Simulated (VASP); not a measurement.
A run of VASP 6.6.1 is set up as follows.

File INCAR:

```
  PREC = Accurate
  ENCUT = 520
  EDIFF = 1E-6
  ISMEAR = 0
  SIGMA = 0.05
  LREAL = False
  LASPH = True
  NELM = 100
  ALGO = Normal
  ISIF = 2
  LWAVE = False
  LCHARG = True
  ISPIN = 2
  MAGMOM = 1 -0.5 0 0
  LORBIT = 11
  LMAXMIX = 4
  LDAU = True
  LDAUTYPE = 2
  LDAUL = 2 -1
  LDAUU = 2 0
  LDAUJ = 0 0
  LDAUPRINT = 1
  GGA = PS
  LELF = True
  LVHAR = True
```

Contents of KPOINTS:

```
Automatic mesh
0
Gamma
  5 5 5
```

Contents of POSCAR:

```
TiSe
1.0
    6.2060073000      3.1030036500      3.1030036500
    3.1030036500      6.2060073000      3.1030036500
    3.1030036500      3.1030036500      6.2060073000
Ti Se
2 2
Direct
    0.0000000000      0.0000000000      0.0000000000
    0.5000000000      0.5000000000      0.5000000000
    0.1250000000      0.1250000000      0.1250000000
    0.6250000000      0.6250000000      0.6250000000
```

Potentials or basis: VASP PAW PBE potentials, release 64 (Ti_sv, Se).

Run with:

```console
$ cat potpaw_PBE.64/Ti_sv/POTCAR potpaw_PBE.64/Se/POTCAR > POTCAR
$ mpirun -np 1 vasp_std > vasp.out
```

Q: Estimate the site moments.

A: Ti +1.61, -1.61; Se +0.03, -0.03 μB.

Q: Estimate the net moment.

A: 0.00 μB per cell.

Q: What does it give for the pressure?

A: -4.2 GPa.

Q: Predict the band gap on the k mesh.

A: 0.49 eV.

Eigenvalues of the final occupation matrices:
```tsv
site	spin	trace	eigenvalues
site 1 d	1	1.78	0.08 0.09 0.09 0.77 0.77
site 1 d	2	0.19	0.01 0.01 0.05 0.05 0.06
site 2 d	1	0.19	0.01 0.01 0.05 0.05 0.06
site 2 d	2	1.78	0.08 0.09 0.09 0.77 0.77
```

Caveat: the PAW data sets were made with another functional, which shifts forces and pressure a little; an odd mesh through Γ misses points on the zone boundary, where band edges often lie. The state reached can hang on the start; a lower one may exist.

Run time: the PBEsol+U single point behind this (4 atoms in its input) took 17 min on one MPI rank of AMD EPYC 9R45 (Zen 5). The host was shared with other jobs, which can slow a run.
